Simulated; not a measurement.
AgF (zincblende), relaxed with r2SCAN. Space group F-43m (No. 216), cubic; a = 5.348 Å in the conventional setting, 19.12 Å³ an atom. Ag has 4 F at 2.32 Å; F has 4 Ag at 2.32 Å.

The axes x, y and z are those of this cell:
```xyz
2
Lattice="0.0000 2.6742 2.6742 2.6742 0.0000 2.6742 2.6742 2.6742 0.0000" Properties=species:S:1:pos:R:3 pbc="T T T"
Ag    0.0000    0.0000    0.0000
F     1.3371    1.3371    1.3371
```

Unstrained: With r2SCAN the gap is 0.409 eV and direct, at Γ. The HSE06 gap is direct at Γ: 1.889 eV. Meshes: r2SCAN 8×8×8, HSE06 6×6×6. Strains are changes of length per length, and xy shears are angles. After each strain the atoms were relaxed again with r2SCAN within the symmetry that the strain leaves, so tilts or polar shifts that break it weren't tested; points keep the names that they have in the unstrained zone. Under uniaxial strain the other axes carry as much stress as the strained one: the cell is very soft in shear and may be mechanically unstable. All values are calculated for a non-magnetic cell, which may be hypothetical.

(1) One strain changed the r2SCAN stress by xx -5.28, yy -5.28, zz -5.28 GPa (compression positive) and the gap by +0.461 eV (r2SCAN), +0.480 eV (HSE06). Which kind of strain was it, and roughly how large?

(2) Estimate what uniaxial +1.65 % along z, other directions held does to the gap.

(3) Apply xy shear, engineering strain (angle) +4.47 %. How far does the gap move, against the unstrained cell?

Answers

(1) Isotropic +5.38 % on every length. The pattern of the stress gives the kind; the size needs the stiffness, so it is an estimate.

(2) r2SCAN: the gap goes from 0.409 to 0.449 eV (+0.040 eV); with r2SCAN the top three valence levels at Γ, degenerate before, become 2+1 from the top over 30 meV. HSE06: the gap goes from 1.889 to 1.933 eV (+0.044 eV). The r2SCAN energy rises by 0.7 meV an atom.

(3) r2SCAN: the gap goes from 0.409 to 0.376 eV (-0.033 eV); with r2SCAN the top three valence levels at Γ, degenerate before, become 1+1+1 from the top over 166 meV. HSE06: the gap goes from 1.889 to 1.828 eV (-0.061 eV). The r2SCAN energy rises by -1.5 meV an atom.

Spin-orbit coupling is left out.

The meshes of the hybrids are coarse, so their gaps aren't converged to the digits shown.

The splittings at Γ are without spin-orbit coupling, which regroups them where it is of like size or larger.

Wall times with 2 atoms in the input: r2SCAN single point (4 runs), 1.7 to 4.2 s each; HSE06 single point (4 runs), 19 to 31 s each. They ran on 4 threads of Arm Neoverse V2 or Intel Xeon Platinum 8259CL (Skylake/Cascade Lake). Launch command of the longest: `dft run input.yaml --threads 4 --pin off --max-ram 4608MiB --backend cpu --events-out ev --progress --plain --runs-dir out`. Each time covers all that its run computed. The hosts were shared, so the times are rough. The program was a development build.
